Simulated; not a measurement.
## LaLu₂N₃ under compression: one row to predict

The structure comes from a proposed guess, relaxed at this level; another structure or a mixture of phases may lie lower.

Theory: DFT PBE, scalar-relativistic, plane waves, PAW. Plane waves to 420 eV, a 12×12×4 mesh through Γ for the 6-atom cell and 0.10 eV Gaussian smearing; no spin polarisation.

```yaml
crystal:
  lattice:
    - [3.48278, 0.00000, 0.00000]
    - [-1.74139, 3.01618, 0.00000]
    - [0.00000, 0.00000, 8.62653]
  atoms:
    - { symbol: La, position: [0.00000, 0.00000, 0.00000] }
    - { symbol: Lu, position: [0.66667, 0.33333, 0.65692] }
    - { symbol: Lu, position: [0.33333, 0.66667, 0.34308] }
    - { symbol: N, position: [0.00000, 0.00000, 0.50000] }
    - { symbol: N, position: [0.66667, 0.33333, 0.18693] }
    - { symbol: N, position: [0.33333, 0.66667, 0.81307] }
```

The cell was set to several volumes, with shape and atoms relaxed at each where symmetry leaves them free. Pressure is positive in compression, and energies count from the lowest row.

```tsv
row	V (Å³/atom)	P (GPa)	ΔE (meV/atom)	gap on mesh (eV)
1	13.291	24.26	123.7	0.00
2	13.744	?	?	?
3	14.197	10.33	27.7	0.00
4	14.650	4.77	6.5	0.00
5	15.103	-0.02	0.0	0.00
6	15.556	-4.15	6.0	0.09
7	16.009	-7.71	22.9	0.17
8	16.614	-11.69	59.7	0.26
```

Question: Find B = −V·ΔP/ΔV from rows 4 and 6 and from rows 1 and 3, and from the two its slope B′ and its value B0 at zero pressure.

Answer: Rows 4 and 6 give −(14.650 + 15.556)/2 × (-4.15 − (4.77))/(15.556 − 14.650) = 148.7 GPa at a mean pressure of 0.31 GPa. Rows 1 and 3 give −(13.291 + 14.197)/2 × (10.33 − (24.26))/(14.197 − 13.291) = 211.3 GPa at a mean pressure of 17.30 GPa. So B′ = (211.3 − 148.7)/(17.30 − (0.31)) = 3.68 and B0 = 148.7 − 3.68 × (0.31) = 147.6 GPa. A third-order Birch–Murnaghan fit to all the energies gives B0 = 148.0 GPa and B′ = 3.9.

Question: Estimate the pressure and energy of row 2.

Answer: From row 5, V0 = 15.103 × (1 + (-0.02)/147.6) = 15.101 Å³/atom. Murnaghan's form P = (B0/B′)·[(V0/V)^B′ − 1] gives (147.6/3.68) × [(15.101/13.744)^3.68 − 1] = 16.61 GPa; the computed pressure is 16.79 GPa, so the estimate is off by -0.18 GPa. The work of compression from row 3, with the mean of the two pressures, gives ΔE = 27.7 + (16.61 + 10.33)/2 × (14.197 − 13.744)/160.2 × 1000 = 65.8 meV/atom (1 eV/Å³ = 160.2 GPa); the computed value is 65.9 meV/atom. It has no gap on its mesh.

The zero gap may come from the functional, which often closes small gaps, or the cell may be a true semimetal. All volumes keep the k mesh of the relaxed cell. A later test with randomly moved atoms came back to the same energy, though modes that don't fit the test's cell weren't probed.

Wall time of the runs with 6 atoms in the input, where recorded: PBE cell relaxation (2 runs), 25 s to 2.7 min each; PBE fixed-volume relaxation (7 runs), 93 s to 2.1 min each. They ran on one thread of Intel Xeon at 2.7 GHz. Launch command: `dft run input.yaml --threads 1 --pin off --max-ram 2560MiB --backend cpu --events-out ev --progress --plain --runs-dir out`. This isn't a like-for-like benchmark. The hosts were shared with other jobs. The program was a development build.
